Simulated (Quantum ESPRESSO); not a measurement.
Crystal: MoP.

```xyz
2
Lattice="0.0000 2.4757 2.4757 2.4757 0.0000 2.4757 2.4757 2.4757 0.0000" Properties=species:S:1:pos:R:3 pbc="T T T"
Mo    2.4757    2.4757    2.4757
P     0.0000    0.0000    0.0000
```

The cell was built by a generator and needn't be a form met in nature.

Base run:

```yaml
Program: Quantum ESPRESSO 7.5
Functional: PBEsol
Potentials_or_basis: SSSP 1.3 efficiency PBE
Cutoff: 816 eV
Density_cutoff: 5987 eV
k_mesh: 9 × 9 × 9
Occupations: fermi-dirac, width 0.05 eV
Spin: no spin polarisation
Hubbard_terms: Mo d U = 5 eV
```

Its results: band gap on the k mesh none (metal or under the smearing width); pressure -6.0 GPa.

**Question.** The run is repeated on the same cell with these changes: hubbard terms from Mo d U = 5 eV to none. What comes out?

**Answer.** Band gap on the k mesh none (metal or under the smearing width); pressure -5.2 GPa.

Caveats: the potentials were made for another functional, which shifts forces and pressure; U without spin polarisation on a metal has little footing (some runs); the U is typed as a test and isn't derived for this compound (some runs).

Wall times with 2 atoms in the input: PBEsol single point, 20 s; PBEsol+U single point, 34 s. They ran on one thread of Arm Neoverse V1. Launch command: `OMP_NUM_THREADS=1 pw.x -in pw.in > pw.out`. Each time covers all that its run computed. The hosts were shared with other jobs, which can slow a run.
